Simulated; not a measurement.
Input

```yaml
crystal:
  lattice:
    - [14.0, 0.0, 0.0]
    - [0.0, 14.4, 0.0]
    - [0.0, 0.0, 14.8]
  atoms:
    - { symbol: V, position: [0.5, 0.5, 0.5], spin: 1.0 }
  symmetry: { detect: false, time_reversal: true }
hamiltonian:
  xc: pbesol
  pseudopotentials:
    kind: paw
    paw:
      V: "pseudopotentials/V.paw"
basis:
  ecutwfc: 420
  fft_grid_basis: typed
kpoints:
  mp_grid: { grid: [1, 1, 1], shift: [0, 0, 0] }
magnetization:
  spin_polarized: true
scf:
  occupations: { method: fermi_dirac, width: 0.01 }
```

Terminal output

```
Warning: the record states the generating functional pbe (its physics header spells it `PBE`), which answers neither for hamiltonian.xc's functional nor for the pbesol family's — results may be inconsistent (PPs are generated against a specific XC)
Engine: dft, aarch64-unknown-linux-gnu
Pseudopotentials: kind: paw
Pseudopotential: V, paw, valence charge 13, recommended cutoff 420 eV (normal) 
Functional definition: PBEsol
  exchange = pbesol_x
  correlation = pbesol_c
Crystal: 1 atoms, lattice volume = 2983.680 Å³
Basis set: ecut = 420 eV, 58327 PW (Γ)
Bands: 11, of which v1, the nominal top of the filled ones, is band 7 counted from 1 (6 counted from 0)
Symmetry: 1 space group operations
k-points: 1
Non-local potential: V, projectors of the file, l = 0: 3, l = 1: 2, l = 2: 3, l = 3: 1
PAW form: soft (Blöchl's): semilocal exchange-correlation on the pseudo side does not see the compensation charge
PAW frozen core: V, regenerated for the run's functional, and the local potential with it (the file was generated under x = pbe(κ = 0.804, μ = 0.2195149727645171), c = pbe(β = 0.06672455060314922))
PAW one-centre angular grid: V, 590 points (default); XC on 64 Gauss nodes
Initial density: superposition of atomic densities (neutral atoms: chi_scale 0, normalization atom)
Starting moments: Σ|m| = 1 μB on 1 of 1 site
Initial wavefunctions: pseudopotential atomic-orbital guess
Functional: x = pbesol(κ = 0.804, μ = 0.12345679012345678), c = pbesol(β = 0.046)
SCF iter   1: F=—  HF=-2879.007236 eV  |F-HF|=—  |Δ(HF+E_count)|=         —  Δρ=1.82e-2 (↑1.82e-2 ↓1.10e-2)  dr2=2.32e0  dr2_m=5.77e0  M=4.602 μB ∫|m|=4.607 μB  β_m=0.30  ethr=3.10e-3  ⟨swp⟩=7.0  Hψ=141  notcnv=0
Mixer restart at iter 1: flushing history
spin=Collinear: Resta preconditioning applied to the charge; magnetization (m = ρ↑ − ρ↓) channel mixes plain (no charge-response kernel on spin).
SCF iter   2: F=—  HF=-2878.924127 eV  |F-HF|=—  |Δ(HF+E_count)|=   8.31e-2  Δρ=7.93e-3 (↑7.82e-3 ↓7.93e-3)  dr2=3.69e-2  dr2_m=1.68e0  M=4.203 μB ∫|m|=4.207 μB  β_m=0.42  ethr=3.10e-3  ⟨swp⟩=3.0  Hψ=78  notcnv=0  defer=1
SCF iter   3: F=—  HF=-2878.890361 eV  |F-HF|=—  |Δ(HF+E_count)|=   3.38e-2  Δρ=8.93e-3 (↑8.93e-3 ↓3.54e-3)  dr2=1.35e0  dr2_m=1.04e0  M=5.000 μB ∫|m|=5.004 μB  β_m=0.42  ethr=2.84e-4  ⟨swp⟩=3.5  Hψ=54  notcnv=0  defer=1
SCF iter   4: F=—  HF=-2879.167817 eV  |F-HF|=—  |Δ(HF+E_count)|=   2.77e-1  Δρ=7.28e-4 (↑7.28e-4 ↓4.78e-4)  dr2=2.52e-2  dr2_m=7.98e-3  M=5.000 μB ∫|m|=5.004 μB  β_m=0.71  ethr=2.84e-4  ⟨swp⟩=5.0  Hψ=84  notcnv=0  defer=1
SCF iter   5: F=—  HF=-2879.358370 eV  |F-HF|=—  |Δ(HF+E_count)|=         —  Δρ=3.01e-3 (↑3.01e-3 ↓8.65e-5)  dr2=6.08e-2  dr2_m=6.23e-2  M=5.000 μB ∫|m|=5.004 μB  β_m=1.00  ethr=1.94e-4  ⟨swp⟩=3.0  Hψ=62  notcnv=0  defer=1  κ⁻¹=7.9e-5(r=3)
SCF iter   6: F=—  HF=-2879.318954 eV  |F-HF|=—  |Δ(HF+E_count)|=   3.94e-2  Δρ=9.74e-5 (↑9.74e-5 ↓7.88e-5)  dr2=4.38e-5  dr2_m=1.97e-4  M=5.000 μB ∫|m|=5.004 μB  β_m=0.71  ethr=3.85e-4  ⟨swp⟩=3.0  Hψ=47  notcnv=0  defer=1
SCF iter   7: F=—  HF=-2879.319511 eV  |F-HF|=—  |Δ(HF+E_count)|=   5.57e-4  Δρ=3.01e-5 (↑3.01e-5 ↓2.86e-5)  dr2=4.71e-6  dr2_m=2.12e-5  M=5.000 μB ∫|m|=5.004 μB  β_m=0.85  ethr=3.37e-7  ⟨swp⟩=3.5  Hψ=67  notcnv=0  defer=1
SCF iter   8: F=—  HF=-2879.319569 eV  |F-HF|=—  |Δ(HF+E_count)|=   5.75e-5  Δρ=3.52e-6 (↑3.52e-6 ↓9.39e-7)  dr2=4.58e-7  dr2_m=9.56e-8  M=5.000 μB ∫|m|=5.004 μB  β_m=0.77  ethr=3.62e-8  ⟨swp⟩=3.5  Hψ=59  notcnv=0  defer=1
SCF iter   9: F=—  HF=-2879.319575 eV  |F-HF|=—  |Δ(HF+E_count)|=   5.76e-6  Δρ=1.27e-6 (↑1.27e-6 ↓3.74e-7)  dr2=3.52e-8  dr2_m=1.39e-8  M=5.000 μB ∫|m|=5.004 μB  β_m=0.84  ethr=3.53e-9  ⟨swp⟩=2.0  Hψ=37  notcnv=0  defer=1
SCF iter  10: F=—  HF=-2879.319576 eV  |F-HF|=—  |Δ(HF+E_count)|=   1.39e-6  Δρ=8.18e-7 (↑8.18e-7 ↓2.14e-7)  dr2=1.33e-8  dr2_m=5.80e-9  M=5.000 μB ∫|m|=5.004 μB  β_m=0.92  ethr=2.71e-10  ⟨swp⟩=2.5  Hψ=51  notcnv=0  defer=3
SCF iter  11: F=—  HF=-2879.319576 eV  |F-HF|=—  |Δ(HF+E_count)|=   1.20e-7  Δρ=5.82e-7 (↑5.82e-7 ↓6.07e-8)  dr2=4.07e-9  dr2_m=2.56e-9  M=5.000 μB ∫|m|=5.004 μB  β_m=0.96  ethr=1.02e-10  ⟨swp⟩=2.0  Hψ=36  notcnv=0  defer=3
SCF iter  12: F=—  HF=-2879.319576 eV  |F-HF|=—  |Δ(HF+E_count)|=   2.22e-8  Δρ=2.38e-7 (↑2.38e-7 ↓6.33e-8)  dr2=6.45e-10  dr2_m=5.74e-10  M=5.000 μB ∫|m|=5.004 μB  β_m=0.98  ethr=3.13e-11  ⟨swp⟩=2.0  Hψ=37  notcnv=0  defer=3
SCF iter  13: F=—  HF=-2879.319576 eV  |F-HF|=—  |Δ(HF+E_count)|=   3.90e-8  Δρ=2.18e-7 (↑2.18e-7 ↓2.20e-8)  dr2=8.55e-10  dr2_m=3.19e-10  M=5.000 μB ∫|m|=5.004 μB  β_m=0.99  ethr=4.96e-12  ⟨swp⟩=2.5  Hψ=49  notcnv=0  defer=3
SCF iter  14: F=-2879.319576 eV  HF=-2879.319576 eV  |F-HF|=2.59e-10  |Δ(HF+E_count)|=  9.39e-10  Δρ=3.08e-7 (↑3.08e-7 ↓2.18e-8)  dr2=1.16e-9  dr2_m=6.58e-10  M=5.000 μB ∫|m|=5.004 μB  ethr=4.96e-12  ⟨swp⟩=1.0  Hψ=67  notcnv=0
SCF 1 converged in 14 iterations: F = -2879.319576 eV  dr2 = 1.16e-9
iteration 14: the least curvature of the free energy that was read at this close is 0.000 (0.053 in the run's own bands): near zero (its residual is 0.005), and the free energy falls along no way that was tried (none was if the reading's last walks met no value under 0.05)
smearing (spin ↑): bands 8 to 9 share 1.000 electrons (bands counted from 0; each is filled to between 0.5000 and 0.5000 of a full level; at each k-point the levels lie within 2.7e-6 eV, against a smearing width of 0.0100 eV). The entropy term TS of this state is 0.0139 eV
SCF converged after 14 iterations
Magnetization: 5.0000 μB (9.0000 up, 4.0000 down)
Absolute magnetization: 5.0043 μB (∫|ρ↑−ρ↓|, with the PAW one-centre terms)
Spin contamination: 0.0000 ħ² per cell (⟨S²⟩ above its minimum at these occupations)
Per-site moments (μB) at R_I (Å): [(4.999809500726298, 5.775)]
Free energy (F): -2879.319576 eV
Harris-Foulkes:  -2879.319576 eV  (|F-HF|=2.59e-10)
Internal energy: -2879.305713 eV  (E = F + TS)
E sigma→0 (E₀):  -2879.312645 eV
Entropy (-TS):   -0.013863 eV (-13.863 meV/atom)
Fermi energy:    -2.830056 eV
--- Per-component energies (eV) ---
  E_band       = -382.608826
  E_kinetic    = 333.676653
  E_local      = -3130.856525  (includes V_loc(G=0)·N_el)
  E_nonlocal   = -30.511711
  E_hartree    = 1405.859611
  E_xc         = -123.121685
  E_vxc        = -156.394527  (∫ρ·V_xc dr)
  E_paw        = -1094.882686  (= ΣΔE_a)
  E_vpaw       = -210.241879  (= ΣTr[D̂ρ^β])
  E_aug_tail   = 0.000271  (compensation charges beyond the density's cutoff)
  E_ewald      = -239.619320
  E_core_change = 0.149679  (= ΣΔE_core)
  E_smearing   = -0.013863  (= −TS)
  E_closure    = 0.000000  (closes the sum)
  Σ components = -2879.319576   (vs F -2879.319576, Δ=0.00e0)
--- Band table (eV) ---
  k-point 0 ↑: bands = ["-66.8370", "-40.9153", "-40.9153", "-40.9153", "-4.2240", "-3.0762", "-3.0762", "-3.0761", "-2.8301", "-2.8301", "-1.1316"]
  k-point 0 ↓: bands = ["-63.6323", "-37.7037", "-37.7037", "-37.7037", "-1.4039", "-0.0090", "-0.0075", "0.1836", "0.3224", "0.3260", "0.3280"]
```

Launched by

```sh
dft run input.yaml --threads 4 --pin off --max-ram 8192MiB --backend cpu --events-out ev --progress --plain --runs-dir out
```

On 4 threads of Arm Neoverse V2 (shared host) this took about 34 s of wall time and 130 s of CPU time, with 1.6 GiB at the peak.
